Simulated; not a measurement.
**As started on a Ga site in zincblende GaAs, 64 atoms, charge 0**

All numbers come from an electronic-structure code (PAW, plane waves, no spin–orbit coupling) at the single k point (¼, ¼, ¼) without its symmetry partners. The atoms were relaxed with PBEsol in a fixed cell; other functionals are single points on those atoms unless said otherwise. The valence top and gap of the host come from its small cell on a dense mesh, with the band extrema sought between the mesh points, lined up by the mean potential, PBEsol gap 0.42 eV, r²SCAN gap 0.99 eV.

Cell: a = 11.320 Å, b = 11.320 Å, c = 11.320 Å, α = 90.00°, β = 90.00°, γ = 90.00°.

Nearest atoms after relaxation, from the placed atom (for vacancies from the middle of the vacant sites): As at 2.54 Å, As at 2.57 Å, As at 2.57 Å, As at 2.57 Å.

Chemical potentials μ are those of reference phases of the elements at zero temperature by the same functional (the usual solids, diamond for C, grey Sn, and the molecules H2, N2, O2, F2, Cl2, Br2 and S8).

| functional | E(defect) − E(host) − Σ nμ + q·E_VBM (eV) | monopole (eV) | alignment (eV) | formation energy at E_F = VBM (eV) | moment (μB) | wall time, shared host |
| --- | --- | --- | --- | --- | --- | --- |
| PBEsol | 1.89 | 0.00 | 0.00 | 1.89 | 0 (no spin) | 6.7 s on NVIDIA GB300 (relaxation) |

**Question.** Estimate the formation energy and moment that r²SCAN gives on these atoms.

**Answer.** 2.35 eV at E_F = VBM, moment 0 (no spin).

r²SCAN one-electron levels near the gap (the ten most localised at most), from the host's valence top:

| level (eV) | spin | filling | atoms sharing it | element of the atom with most weight |
| --- | --- | --- | --- | --- |
| -0.28 | both | 2.00 | 52.6 | spread |
| -0.28 | both | 2.00 | 52.6 | spread |
| 0.54 | both | 2.00 | 11.9 | As |

All elements are taken at their own reference at once; growth conditions shift these energies, within the limits that competing phases set.

One k point and a cell of this size can leave errors of several tenths of an eV in such numbers.
